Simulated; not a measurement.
Formation energy of zircon-structured LuPO4

Level of theory: DFT, r²SCAN, scalar-relativistic, no spin polarisation; plane waves to 500 eV with PAW datasets, 4×4×4 k-mesh, Gaussian smearing of 0.05 eV; PAW files: the program's generated set soft_2.

The start was a prototype's sites filled with these elements; the Crystallography Open Database holds the compound in this structure.

Symmetry: I4_1/amd, No. 141, tetragonal system. Conventional cell: a = 6.796 Å, b = 6.796 Å, c = 5.955 Å, α = 90.00°, β = 90.00°, γ = 90.00°. P (site symmetry -4m2) has 4 O at 1.54 Å as nearest neighbours. Lu (site symmetry -4m2) is surrounded by 8 O at 2.26 to 2.34 Å. O (site symmetry m) has 1 P at 1.54 Å as nearest neighbours. (Shells end 15 % past the nearest neighbour.)

The elements were computed in their standard states (gases as isolated molecules) with the same datasets, cutoff and functional. Absolute energies hang on the potentials; compare differences alone.

Energy of the relaxed cell (12 atoms, smearing extrapolated to zero): -35572.774 eV. Elements, in eV/atom: P -759.165, Lu -14743.697, O -565.983.

Problem. What is the formation energy?

Solution. [-35572.774 − (2 × -759.165 + 2 × -14743.697 + 8 × -565.983)] / 12 = -3.27 eV/atom, or -315 kJ per mole of atoms.

The value is for 0 K, without zero-point energy and without any correction for the binding of gas molecules. Uncorrected semilocal values for oxides, chalcogenides and halides often miss by tenths of an eV an atom. A negative value shows stability against the elements alone, not against other compounds or structures.

These numbers lack spin–orbit coupling.

Timing: the r2SCAN single point behind this (12 atoms in its input) needed 28 s (wall time) on 4 threads of Arm Neoverse V2, with a peak memory of 1.2 GiB. The command was `dft run input.yaml --threads 4 --pin off --max-ram 8192MiB --backend cpu --events-out ev --progress --plain --runs-dir out`. The host was shared, and the program was a development build.
